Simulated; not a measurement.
An input:

```yaml
crystal:
  lattice:
    - [2.1738350752, 1.2550642659, 3.7068893971]
    - [-2.1738350752, 1.2550642659, 3.7068893971]
    - [0.0, -2.5101285317, 3.7068893971]
  atoms:
    - { symbol: Sb, position: [0.2359371477, 0.2359371477, 0.2359371477] }
    - { symbol: Sb, position: [0.7640628523, 0.7640628523, 0.7640628523] }
hamiltonian:
  xc: lda
  pseudopotentials:
    kind: paw
    paw:
      Sb: "pseudopotentials/Sb.paw"
basis:
  ecutwfc: 420
  fft_grid_basis: typed
kpoints:
  mp_grid: { grid: [15, 15, 15], shift: [0, 0, 0] }
magnetization:
  spin_polarized: false
scf:
  occupations: { method: fermi_dirac, width: 0.1 }
output:
  stress: true
```

Output

```
Warning: the record states the generating functional pbe (its physics header spells it `PBE`), which answers neither for hamiltonian.xc's functional nor for the lda family's — results may be inconsistent (PPs are generated against a specific XC)
Engine: dft, aarch64-unknown-linux-gnu
Pseudopotentials: kind: paw
Pseudopotential: Sb, paw, valence charge 15, recommended cutoff 420 eV (normal) 
Functional definition: SPW92
  exchange = slater_x
  correlation = pw_c
Crystal: 2 atoms, lattice volume = 60.681 Å³
Basis set: ecut = 420 eV, 1195 PW (Γ)
Bands: 19, of which v1, the nominal top of the filled ones, is band 15 counted from 1 (14 counted from 0)
Symmetry: 12 space group operations
Space group: R-3m (ITA 166), of the structure as read, at distance tolerance 3.9e-5 Å
k-points: 344 of 3375
Non-local potential: Sb, projectors of the file, l = 0: 2, l = 1: 2, l = 2: 2, l = 3: 2
PAW form: soft (Blöchl's): semilocal exchange-correlation on the pseudo side does not see the compensation charge
PAW frozen core: Sb, regenerated for the run's functional, and the local potential with it (the file was generated under x = pbe(κ = 0.804, μ = 0.2195149727645171), c = pbe(β = 0.06672455060314922))
PAW one-centre angular grid: Sb, 590 points (default); XC on 64 Gauss nodes
Initial density: superposition of atomic densities (neutral atoms: chi_scale 0, normalization atom), corrected by the library's trained network
Initial wavefunctions: pseudopotential atomic-orbital guess
Functional: x = slater, c = lda
SCF iter   1: F=—  HF=-12671.632993 eV  |F-HF|=—  |Δ(HF+E_count)|=         —  Δρ=6.44e-3  dr2=1.06e-2  ethr=1.77e-3  ⟨swp⟩=6.0  Hψ=33210  notcnv=0
SCF iter   2: F=—  HF=-12671.627945 eV  |F-HF|=—  |Δ(HF+E_count)|=   5.05e-3  Δρ=3.42e-3  dr2=3.11e-3  ethr=3.54e-5  ⟨swp⟩=1.8  Hψ=10070  notcnv=0
SCF iter   3: F=—  HF=-12671.626804 eV  |F-HF|=—  |Δ(HF+E_count)|=   1.14e-3  Δρ=4.08e-4  dr2=1.67e-4  ethr=1.04e-5  ⟨swp⟩=2.1  Hψ=9968  notcnv=0
SCF iter   4: F=—  HF=-12671.626747 eV  |F-HF|=—  |Δ(HF+E_count)|=   5.68e-5  Δρ=1.80e-4  dr2=1.69e-5  ethr=5.57e-7  ⟨swp⟩=2.0  Hψ=11702  notcnv=0
SCF iter   5: F=—  HF=-12671.626737 eV  |F-HF|=—  |Δ(HF+E_count)|=   9.91e-6  Δρ=5.42e-5  dr2=3.15e-6  ethr=5.63e-8  ⟨swp⟩=2.0  Hψ=11448  notcnv=0
SCF iter   6: F=—  HF=-12671.626737 eV  |F-HF|=—  |Δ(HF+E_count)|=   5.31e-7  Δρ=1.60e-5  dr2=2.47e-7  ethr=1.05e-8  ⟨swp⟩=2.5  Hψ=9064  notcnv=0
SCF iter   7: F=-12671.626737 eV  HF=-12671.626737 eV  |F-HF|=1.42e-8  |Δ(HF+E_count)|=   3.22e-8  Δρ=6.54e-6  dr2=2.50e-8  ethr=3.33e-10  ⟨swp⟩=5.0  Hψ=23866  notcnv=0
SCF 1 converged in 7 iterations: F = -12671.626737 eV  dr2 = 2.50e-8
SCF converged after 7 iterations
Free energy (F): -12671.626737 eV
Harris-Foulkes:  -12671.626737 eV  (|F-HF|=1.42e-8)
Internal energy: -12671.614770 eV  (E = F + TS)
E sigma→0 (E₀):  -12671.620754 eV
Entropy (-TS):   -0.011966 eV (-5.983 meV/atom)
Fermi energy:    9.555308 eV
--- Per-component energies (eV) ---
  E_band       = -347.882047
  E_kinetic    = 416.350455
  E_local      = -3202.078142  (includes V_loc(G=0)·N_el)
  E_nonlocal   = 732.399039
  E_hartree    = 1445.017248
  E_xc         = -275.806976
  E_vxc        = -194.729524  (∫ρ·V_xc dr)
  E_paw        = -8852.798273  (= ΣΔE_a)
  E_vpaw       = -989.867229  (= ΣTr[D̂ρ^β])
  E_aug_tail   = -0.000004  (compensation charges beyond the density's cutoff)
  E_ewald      = -2935.815764
  E_core_change = 1.117647  (= ΣΔE_core)
  E_smearing   = -0.011966  (= −TS)
  E_closure    = -0.000000  (closes the sum)
  Σ components = -12671.626737   (vs F -12671.626737, Δ=0.00e0)
--- Stress (GPa, compression-positive) ---
       -2.332412       0.000000       0.000000
       -0.000000      -2.332412       0.000000
       -0.000000       0.000000      -2.042430
  P = ⅓ Tr σ = -2.2358 GPa (-22.358 kbar)
```

Run time: a run of the calculation behind this (2 atoms in its input) took 8.2 s (wall time) on 4 threads (processor not recorded). The program was a development build.
